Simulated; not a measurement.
# LuBi: a single-point run

Wanted: a converged single-point run for LuBi, and a check of what comes out. The structure is shown as the input types it. The cell is built on a prototype (NiAs type) and needn't be the phase found in nature.

Computed with an electronic-structure code (density functional or hybrid calculation with the settings of its input, plane waves (as first typed), unless a step's input says otherwise).

3 further runs of the same task are left out: 1 for a known fault of the program, 2 that didn't finish.

### 1 Starting point

The structure is hexagonal, space group P6_3/mmc (No. 194). Conventional cell: a = 4.390 Å, b = 4.390 Å, c = 7.323 Å, α = 90.00°, β = 90.00°, γ = 120.00°. Lu (site symmetry -3m) is surrounded by 6 Bi at 3.13 Å. Around Bi (site symmetry -6m2) lie 6 Lu at 3.13 Å.

Coordinates:

```xyz
4
Lattice="4.3901 0.0000 0.0000 -2.1951 3.8020 0.0000 0.0000 0.0000 7.3232" Properties=species:S:1:pos:R:3 pbc="T T T"
Lu    0.0000    0.0000    0.0000
Lu    0.0000    0.0000    3.6616
Bi    0.0000    2.5346    1.8308
Bi    2.1951    1.2673    5.4924
```

### 2 Running it

input.yaml reads:

```yaml
crystal:
  lattice:
    - [4.3901144802, 0.0, 0.0]
    - [-2.1950572401, 3.8019506654, 0.0]
    - [0.0, 0.0, 7.323156224]
  atoms:
    - { symbol: Lu, position: [0.0, 0.0, 0.0] }
    - { symbol: Lu, position: [0.0, 0.0, 0.5] }
    - { symbol: Bi, position: [0.3333333333, 0.6666666667, 0.25] }
    - { symbol: Bi, position: [0.6666666667, 0.3333333333, 0.75] }
kpoints:
  mp_grid: { grid: [6, 6, 2] }
hamiltonian:
  xc: pbe
scf:
  occupations: { method: fermi_dirac, width: 0.02 }
  n_extra_bands: 5
  max_iter: 97
output:
  forces: true
  stress: true
  eigenvalues: true
basis:
  ecutwfc: 120
```

On the command line:

```console
> dft run input.yaml --threads 4 --pin off --max-ram 3686MiB --backend cpu --events-out ev --progress --plain --runs-dir out
```

What happens when this is run?

The program finished normally, with warnings (cutoff below recommended). It gives a pressure of 54 GPa, which is large; a structure far from rest gives such values too, whatever the setting.

Look at the input: basis.ecutwfc is 120. With so few plane waves the basis is incomplete by a wide margin. The potentials' recommended cutoff is 420 eV.

The test: delete basis.ecutwfc (the default then holds).

Of two timed runs behind this (inputs of 4 atoms), the shorter needed 1 s of wall time and the longer 2.4 s, on 4 threads (processor not recorded). Among them: PBE single point, 2.4 s. The program was a development build.
